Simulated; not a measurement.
The calculation used DFT PBE, scalar-relativistic, plane waves, PAW. Cutoff 420 eV, Γ-centred meshes of about 0.25 Å⁻¹ or finer for metals and 0.3 Å⁻¹ for insulators (2π included), Gaussian smearing. Collinear spin where magnetic atoms keep a moment.

These are static total energies at zero pressure.

Compare these two cells of Cs₃Rb₂AgN₂, each relaxed at this level.

A. (ferromagnetic moments up to 0.4 μB) Space group P-3m1 (No. 164), trigonal, a = 5.753 Å, c = 10.544 Å. Cs on a site of symmetry 3m has 3 N at 3.37 Å, 3 Rb at 3.56 Å, 3 Ag at 3.63 Å, 1 Rb at 4.23 Å, 3 Cs at 4.44 Å, 3 N at 4.84 Å and 3 Cs at 5.05 Å; Cs on a site of symmetry -3m has 2 N at 3.22 Å, 6 Rb at 4.17 Å and 6 Cs at 5.05 Å; around Rb lie 3 N at 3.40 Å, 3 Cs at 3.56 Å, 4 Cs at 4.17–4.23 Å and 3 Ag at 4.32 Å; Ag has 2 N at 2.05 Å, 6 Cs at 3.63 Å and 6 Rb at 4.32 Å; N has 1 Ag at 2.05 Å, 4 Cs at 3.22–3.37 Å and 3 Rb at 3.40 Å.

B. (no moments) Space group P4/mmm (No. 123), tetragonal, a = 8.521 Å, c = 8.868 Å. Cs on a site of symmetry 4/mmm is surrounded by 4 Cs at 4.26 Å and 2 Ag at 4.43 Å; Cs on a site of symmetry mmm has 2 Cs at 4.26 Å and 2 Rb at 4.43 Å; Rb has 2 Ag at 4.26 Å, 4 N at 4.30 Å and 2 Cs at 4.43 Å; around Ag lie 4 Rb at 4.26 Å and 2 Cs at 4.43 Å; around N lie 1 N at 1.11 Å and 4 Rb at 4.30 Å.

**Question.** Which would you expect to be lower, and how large is the difference?

**Answer.** B is lower, by 257 meV/atom. A has space group P-3m1 (No. 164), 37.8 Å³/atom and no gap on its mesh; B has space group P4/mmm (No. 123), 80.5 Å³/atom and no gap. Counting Ag, Cs or Rb atoms around N (for each partner element, those within 1.25 times its shortest distance or 1.15 times the sum of covalent radii, where it is the nearest in units of that sum or under 1.3; the shortest distance is added where it is long for a bond), A has N 8 and B has N 4 from 4.3 Å. B holds N–N pairs as short as in free N₂ molecules (shortest 1.11 Å); in A the shortest N–N distance is 4.10 Å. Their magnetic states differ too. The lower one is the more open, so pressure narrows the difference. Even the lower one lies +0.22 eV/atom against the reference forms of the elements (uncorrected), so neither is stable at this level. Both come from trial cells of a structure search.

The magnetic state reached may not be the lowest. Trial moments fell under 0.15 μB along the way in P4/mmm; another start might hold them. Cells relaxed within their symmetry can be saddle points. Some types were kept out of the candidates beforehand, so the set may lack a known form.

Wall-clock times with 8 atoms in the input, where recorded: PBE single point (2 runs), 97 s to 1.7 min each; PBE cell relaxation (2 runs), 3.7 to 10 min each. They ran on one thread of AMD EPYC (Zen 3). Launch command: `dft run input.yaml --threads 1 --pin off --max-ram 2560MiB --backend cpu --events-out ev --progress --plain --runs-dir out`. This isn't a like-for-like benchmark. The hosts were shared with other jobs. The program was a development build.
